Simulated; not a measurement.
An input:

```yaml
crystal:
  lattice:
    - [0.0, 2.0158423285, 2.0158423285]
    - [2.0158423285, 0.0, 2.0158423285]
    - [2.0158423285, 2.0158423285, 0.0]
  atoms:
    - { symbol: Pd, position: [0.0, 0.0, 0.0] }
hamiltonian:
  xc: b3lyp
  pseudopotentials:
    kind: paw
    paw:
      Pd: "pseudopotentials/Pd.paw"
basis:
  ecutwfc: 420
  fft_grid_basis: typed
kpoints:
  mp_grid: { grid: [7, 7, 7], shift: [0, 0, 0] }
magnetization:
  spin_polarized: false
scf:
  occupations: { method: fermi_dirac, width: 0.1 }
```

Output

```
Engine: dft, x86_64-unknown-linux-gnu
Pseudopotentials: kind: paw
Pseudopotential: Pd, paw, valence charge 18, recommended cutoff 420 eV (normal) 
Functional definition: B3LYP
  parameter a0 = 0.2
  parameter ax = 0.72
  parameter ac = 0.81
  exchange = (1 - a0 - ax)*slater_x + ax*b88_x + a0*exact_x
  correlation = (1 - ac)*vwn_rpa_c + ac*lyp_c
Crystal: 1 atoms, lattice volume = 16.383 Å³
Basis set: ecut = 420 eV, 331 PW (Γ), exchange–correlation on 40×40×40 points (8 copies of the dense FFT grid, shifted against one another)
Bands: 13, of which v1, the nominal top of the filled ones, is band 9 counted from 1 (8 counted from 0)
Symmetry: 48 space group operations
Space group: Fm-3m (ITA 225), of the structure as read, at distance tolerance 2.5e-5 Å
k-points: 20 of 343
Non-local potential: Pd, projectors of the file, l = 0: 2, l = 1: 2, l = 2: 2, l = 3: 1
PAW form: soft (Blöchl's): semilocal exchange-correlation on the pseudo side does not see the compensation charge
PAW frozen core: Pd, regenerated for the run's functional, and the local potential with it (the file was generated under x = pbe(κ = 0.804, μ = 0.2195149727645171), c = pbe(β = 0.06672455060314922))
PAW one-centre angular grid: Pd, 590 points (default); XC on 64 Gauss nodes
Initial density: superposition of atomic densities (neutral atoms: chi_scale 0, normalization atom), corrected by the library's trained network
Initial wavefunctions: pseudopotential atomic-orbital guess
Functional: x = 0.1 slater + 0.9 b88, c = 0.19 vwn_rpa + 0.81 lyp, warm-up for x = 0.08 slater + 0.72 b88 + 0.2 exact, c = 0.19 vwn_rpa + 0.81 lyp
SCF iter   1: F=—  HF=-6983.409397 eV  |F-HF|=—  |Δ(HF+E_count)|=         —  Δρ=1.29e-2  dr2=2.89e-2  ethr=1.77e-3  ⟨swp⟩=7.5  Hψ=1171  notcnv=0
SCF iter   2: F=—  HF=-6983.403491 eV  |F-HF|=—  |Δ(HF+E_count)|=   5.91e-3  Δρ=5.25e-3  dr2=3.75e-3  ethr=1.61e-4  ⟨swp⟩=2.6  Hψ=489  notcnv=0
iter 3 solved again at ethr=1.44e-6 eV; its pass at ethr=2.08e-5 eV (dr2=2.58e-4 eV) is discarded
SCF iter   3: F=—  HF=-6983.403454 eV  |F-HF|=—  |Δ(HF+E_count)|=   3.78e-5  Δρ=1.48e-3  dr2=2.63e-4  ethr=1.44e-6  ⟨swp⟩=2.0  Hψ=910  notcnv=0
SCF iter   4: F=—  HF=-6983.403552 eV  |F-HF|=—  |Δ(HF+E_count)|=   9.80e-5  Δρ=2.22e-4  dr2=4.77e-6  ethr=1.44e-6  ⟨swp⟩=3.0  Hψ=524  notcnv=0
SCF iter   5: F=—  HF=-6983.403554 eV  |F-HF|=—  |Δ(HF+E_count)|=   2.76e-6  Δρ=1.66e-5  dr2=1.72e-8  ethr=2.65e-8  ⟨swp⟩=3.0  Hψ=526  notcnv=0
SCF iter   6: F=-6983.403554 eV  HF=-6983.403554 eV  |F-HF|=4.09e-11  |Δ(HF+E_count)|=   7.94e-9  Δρ=9.96e-7  dr2=1.05e-10  ethr=9.57e-11  ⟨swp⟩=3.8  Hψ=648  notcnv=0
SCF 1 converged in 6 iterations: F = -6983.403554 eV  dr2 = 1.05e-10
Initial density: handed on by an earlier stage of this run
Initial wavefunctions: those handed on with the density
Functional: x = 0.08 slater + 0.72 b88 + 0.2 exact, c = 0.19 vwn_rpa + 0.81 lyp
Frozen-core exchange: fock
iter 1 solved again at ethr=1.16e-4 eV; its pass at ethr=1.00e-1 eV (dr2=2.08e-2 eV) is discarded
SCF iter   1: F=—  HF=-6985.173433 eV  |F-HF|=—  |Δ(HF+E_count)|=         —  Δρ=1.35e-2  dr2=3.14e-2  ethr=1.16e-4  ⟨swp⟩=3.5  Hψ=1083  notcnv=0
SCF iter   2: F=—  HF=-6985.185267 eV  |F-HF|=—  |Δ(HF+E_count)|=   1.18e-2  Δρ=7.12e-3  dr2=5.74e-3  ethr=1.16e-4  ⟨swp⟩=3.0  Hψ=606  notcnv=0
SCF iter   3: F=—  HF=-6985.189501 eV  |F-HF|=—  |Δ(HF+E_count)|=   4.23e-3  Δρ=3.76e-3  dr2=2.05e-3  ethr=1.13e-5  ⟨swp⟩=3.0  Hψ=537  notcnv=0
SCF iter   4: F=—  HF=-6985.191589 eV  |F-HF|=—  |Δ(HF+E_count)|=   2.09e-3  Δρ=5.56e-4  dr2=4.01e-5  ethr=4.19e-6  ⟨swp⟩=3.0  Hψ=523  notcnv=0
SCF iter   5: F=-6985.191641 eV  HF=-6985.191642 eV  |F-HF|=1.79e-7  |Δ(HF+E_count)|=   5.24e-5  Δρ=1.51e-4  dr2=4.29e-6  ethr=6.54e-8  ⟨swp⟩=3.0  Hψ=553  notcnv=0
SCF 2 stopped early in 5 iterations: F = -6985.191641 eV  dr2 = 4.29e-6
hybrid outer 1: dexx = +3.609e-2 eV, tail = 4.72e-5 eV
Frozen-core exchange: fock
SCF iter   1: F=—  HF=-6985.192548 eV  |F-HF|=—  |Δ(HF+E_count)|=         —  Δρ=1.65e-4  dr2=3.09e-6  ethr=1.31e-6  ⟨swp⟩=3.5  Hψ=620  notcnv=0
iter 2 solved again at ethr=9.66e-10 eV; its pass at ethr=1.19e-8 eV (dr2=1.74e-7 eV) is discarded
SCF iter   2: F=—  HF=-6985.192551 eV  |F-HF|=—  |Δ(HF+E_count)|=   2.95e-6  Δρ=7.17e-5  dr2=3.46e-7  ethr=9.66e-10  ⟨swp⟩=2.1  Hψ=1002  notcnv=0  defer=1
SCF iter   3: F=-6985.192551 eV  HF=-6985.192551 eV  |F-HF|=3.90e-9  |Δ(HF+E_count)|=   5.73e-7  Δρ=2.99e-5  dr2=5.66e-8  ethr=9.63e-10  ⟨swp⟩=2.0  Hψ=452  notcnv=0  defer=1
SCF 3 converged in 3 iterations: F = -6985.192551 eV  dr2 = 5.66e-8
hybrid outer 2: dexx = +6.154e-6 eV, tail = 1.41e-7 eV, Δε = 1.80e-2 eV (about 9.69e-4 eV left of the loop's levels)
hybrid SCF converged: 2 outer / 8 inner (+6 warm-up), last move |dexx| = 6.15e-6 eV, tail = 1.41e-7 eV
Stability not checked: this state was not tested for a lower state beside it, because the functional holds exact exchange (a hybrid, or Hartree-Fock), whose exchange loop this test does not read (fock_operator; see scf.lower_state_search)
Free energy (F): -6985.192552 eV
Frozen-core exchange: fock
Harris-Foulkes:  -6985.192552 eV  (|F-HF|=3.90e-9)
Internal energy: -6985.174476 eV  (E = F + TS)
E sigma→0 (E₀):  -6985.183514 eV
Entropy (-TS):   -0.018076 eV (-18.076 meV/atom)
Fermi energy:    16.901466 eV
--- Per-component energies (eV) ---
  E_band       = -211.711197
  E_kinetic    = 514.842087
  E_local      = -1903.695440  (includes V_loc(G=0)·N_el)
  E_nonlocal   = 217.642259
  E_hartree    = 770.880392
  E_xc         = -136.802432
  E_vxc        = -170.704667  (∫ρ·V_xc dr)
  E_exx        = -62.493132  (= α·E_x^exact, valence–valence)
  E_paw        = -3732.407480  (= ΣΔE_a)
  E_vpaw       = -286.573866  (= ΣTr[D̂ρ^β])
  E_aug_tail   = 0.000151  (compensation charges beyond the density's cutoff)
  E_ewald      = -2652.812369
  E_core_change = -0.328510  (= ΣΔE_core)
  E_smearing   = -0.018076  (= −TS)
  E_closure    = -0.000000  (closes the sum)
  Σ components = -6985.192552   (vs F -6985.192552, Δ=-9.09e-13)
--- Band table (eV; the first three rows and the last of 20) ---
  k-point 0: bands = ["-70.5816", "-35.0504", "-35.0504", "-35.0504", "10.1163", "13.7783", "13.7783", "13.7783", "15.0606", "15.0606", "35.4988"]
  k-point 1: bands = ["-70.5747", "-35.1147", "-35.0617", "-35.0617", "10.8265", "13.6362", "13.9729", "13.9729", "15.0204", "15.0204", "35.5969"]
  k-point 2: bands = ["-70.5580", "-35.2554", "-35.0854", "-35.0854", "11.7892", "13.9412", "13.9412", "14.6665", "15.5442", "15.5442", "30.8912"]
  k-point 19: bands = ["-70.5313", "-35.2900", "-35.2714", "-35.1717", "12.4037", "13.0120", "13.8875", "15.0935", "17.0839", "25.5143", "26.2122"]
  guard bands above this table: 2 of the run's 13 bands. The solve was not asked for them (output.publish_guard_bands: true or output.eigenvalues: true publishes all)
```

Time and hardware: the run behind this needed 2.4 s of wall time on 4 threads (processor not recorded). The program was a development build.
